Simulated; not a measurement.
Theory: DFT PBE, scalar-relativistic, plane waves, PAW. All cells share a 420 eV cutoff and Γ-centred k meshes spaced at most about 0.3 Å⁻¹ (about 0.25 or finer for metals, 2π included). No spin polarisation in the final relaxations.

All energies are static (0 K, no zero-point motion). All come from trial cells, and lower structures may exist.

Question: Order these relaxed structures of Si4C by energy, lowest first, with the energy over the lowest of them.
1. Space group R-3m (No. 166), trigonal, a = 5.266 Å, c = 8.208 Å. Around Si on a site of symmetry -3m lie 6 Si at 2.63 Å; Si on a site of symmetry 2/m is surrounded by 2 C at 2.05 Å and 6 Si at 2.63 Å; around C lie 6 Si at 2.05 Å.
2. Space group I4/mmm (No. 139), tetragonal, a = 4.410 Å, c = 6.435 Å. Around Si on a site of symmetry mmm lie 2 C at 2.21 Å; around Si on a site of symmetry 4mm lies 1 C at 1.88 Å; around C lie 2 Si at 1.88 Å and 4 Si at 2.21 Å.
3. Space group P6/mmm (No. 191), hexagonal, a = 5.146 Å, c = 3.543 Å. Si on a site of symmetry 6/mmm is surrounded by 2 C at 1.77 Å and 6 Si at 2.57 Å; Si on a site of symmetry mmm is surrounded by 6 Si at 2.57 Å; around C lie 2 Si at 1.77 Å.
4. Space group Pm-3m (No. 221), cubic, a = 4.045 Å. Si on a site of symmetry 4/mmm has 2 C at 2.02 Å and 12 Si at 2.86 Å; Si on a site of symmetry m-3m is surrounded by 12 Si at 2.86 Å; around C lie 6 Si at 2.02 Å.

Answer: 2 (0 meV/atom), 1 (223 meV/atom), 4 (278 meV/atom), 3 (575 meV/atom). Forms: 2 I4/mmm; 1 R-3m; 4 Pm-3m; 3 P6/mmm. Counting Si atoms around C (those within 1.25 times the shortest such distance or 1.15 times the sum of covalent radii; a plus sign parts nearer from farther groups): cell 2 has C 2+4; cell 1 has C 6; cell 4 has C 6; cell 3 has C 2. Even the lowest lies +0.65 eV/atom against the elements.

Cells relaxed within their symmetry can be saddle points. Some candidate types were left out of the draw beforehand, so a known form may be missing.

Run times: 4 of the runs behind this (PBE cell relaxation; inputs of 5 atoms) took 28 to 88 s of wall time each, on one thread of AMD EPYC (Zen 3). Launch command: `dft run input.yaml --threads 1 --pin off --max-ram 2560MiB --backend cpu --events-out ev --progress --plain --runs-dir out`. The hosts were shared with other jobs. The program was a development build.
